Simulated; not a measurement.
**InP under strain: ¹¹⁵In NMR of the central transition**

Cell: a structure deposited in the COD, relaxed with PBE at fixed cell and then changed (z stretched by 2 %, ions relaxed).

```yaml
crystal:
  lattice:
    - [0.00000, 2.93435, 2.99304]
    - [2.93435, 0.00000, 2.99304]
    - [2.93435, 2.93435, 0.00000]
  atoms:
    - { symbol: In, position: [0.00000, 0.00000, 0.00000] }
    - { symbol: P, position: [0.25000, 0.25000, 0.25000] }
```

Atom numbers follow the list; atoms alike are taken as one site, whose name carries the number of the first.

Computed with an electronic-structure code: DFT, PBE, plane waves and PAW, scalar-relativistic, 420 eV cutoff, Γ-centred 13×13×13 k-points, Fermi–Dirac smearing 0.02 eV.

¹¹⁵In has I = 9/2 and Q = 772.0 mb (Pyykkö 2018); at 35.2 T its Larmor frequency is ν₀ = 330.4 MHz (from the bare nuclear moment; shielding lowers the observed one by a per cent or two). Only the quadrupole interaction is simulated: positions count from each site's isotropic chemical shift, and J coupling is left out, as are shift anisotropy and dipolar coupling, which fast spinning averages.

Simulated pattern of one In site (fast magic-angle spinning, Gaussian broadening 0.05 kHz):

```
offset (kHz)  height
      -2.258       0
      -2.205       0
      -2.152       3
      -2.099       4
      -2.046       4
      -1.993       4
      -1.940       5
      -1.887       5
      -1.834       5
      -1.781       5
      -1.728       5
      -1.675       5
      -1.622       5
      -1.568       5
      -1.515       6
      -1.462       6
      -1.409       9
      -1.356      67
      -1.303      69
      -1.250      47
      -1.197      40
      -1.144      36
      -1.091      35
      -1.038      32
      -0.985      32
      -0.932      32
      -0.879      31
      -0.826      31
      -0.773      32
      -0.720      33
      -0.667      34
      -0.614      36
      -0.561      39
      -0.508      42
      -0.455      49
      -0.402      61
      -0.349     100
      -0.296      66
      -0.243       2
      -0.190       0
```

(1) Which |C_Q| and η does the pattern imply?

## Answers

(1) The pattern spans 1.86 kHz before broadening and its centre of gravity is at -0.866 kHz, which fixes P_Q; the places of the horns and steps fix η. That gives P_Q = 14.4 MHz, |C_Q| = 14.4 MHz and η = 0.00. The sign of C_Q can't be read from the pattern.

An axis of threefold or higher order runs through In, so V_zz lies along it and η is zero.

Without spin–orbit coupling (the program notes it for In) the gradients can shift by some per cent, and by up to a factor of two, as the program warns.

The run behind this (2 atoms in its input) needed 15 s of wall time on one thread of Intel Xeon Platinum 8488C (Sapphire Rapids), with a peak memory of 0.57 GiB. The command was `dft run input.yaml --threads 1 --pin off --max-ram 3072MiB --backend cpu --events-out ev --progress --plain --runs-dir out`. The host was shared with other jobs. The program was a development build.
